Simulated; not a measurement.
**LuAg in the CsCl-type structure**

Computed with an electronic-structure code (plane waves, PAW, 500 eV cutoff): r²SCAN, scalar-relativistic, no spin polarisation, Γ-centred 10×10×10 mesh, 0.05 eV Gaussian smearing. The datasets are the program's generated set soft_2.

```
Lu Ag
1.0
     3.53650    0.00000    0.00000
     0.00000    3.53650    0.00000
     0.00000    0.00000    3.53650
Lu Ag
1 1
Cartesian
  0.0000 0.0000 0.0000
  1.7683 1.7683 1.7683
```

The start was a prototype's sites filled with these elements, not a measured cell.

The cell has space group Pm-3m (read at 0.01 Å). In it the stress is 0.01, 0.01, 0.01, 0.00, 0.00, 0.00 GPa and the largest force component 0.000 eV/Å. Each change below starts from this cell, without further relaxation. Stress is in GPa, positive in compression, in the order xx, yy, zz, yz, xz, xy; energies are counted from the cell above and are free energies with the smearing's entropy, which match forces and stress in a metal.

Q: One atom was moved along a Cartesian axis, and these forces appeared. Which atom, and about how far?
```
atom  Fx (eV/Å)     Fy      Fz
 Lu1      0.000  0.000   0.147
 Ag2      0.000  0.000  -0.147
```

A: Atom 2 (Ag) is moved by 0.05 Å along z; the energy changes by 3.7 meV per cell. Moving the other atom the opposite way is the same thing.

Q: What stress follows from an engineering strain of -2 % in xz, atoms carried along?

A: 0.08, -0.04, 0.08, 0.00, 0.83, 0.00 GPa; the energy changes by 2.2 meV per cell.
The change of the stress over the strain gives a clamped-atom stiffness of about 42 GPa for this component.
In a harmonic crystal the energy would rise by V(½Cε² − σ₀ε), with σ₀ the stress of the unstrained cell, = 2.3 meV, close to the run's value; the rest is anharmonic or numerical.

Q: All atoms and the cell are disturbed at random:
```
CELL_PARAMETERS angstrom
3.49333 0.00699 -0.03911
0.00699 3.57250 -0.02889
-0.03911 -0.02889 3.55910
ATOMIC_POSITIONS crystal
Lu 0.02159 0.00833 0.00831
Ag 0.47841 0.49167 0.49169
```
Give the energy change, the stress and the forces.

A: 53.0 meV per cell; stress 0.99, -0.04, 0.07, 0.80, 1.17, 0.26 GPa.
```tsv
atom	Fx (eV/Å)	Fy	Fz
Lu1	-0.459	-0.194	-0.234
Ag2	0.459	0.194	0.234
```

For elements this heavy, spin–orbit coupling would shift levels and gaps; it isn't included here.

Time and hardware: 4 timed runs behind this (r2SCAN single point; inputs of 2 atoms) took 21 to 97 s of wall time each, on 2 threads of Arm Neoverse V1. Launch command: `dft run input.yaml --threads 2 --pin off --max-ram 2662MiB --backend cpu --events-out ev --progress --plain --runs-dir out`. The hosts were shared, and the program was a development build.
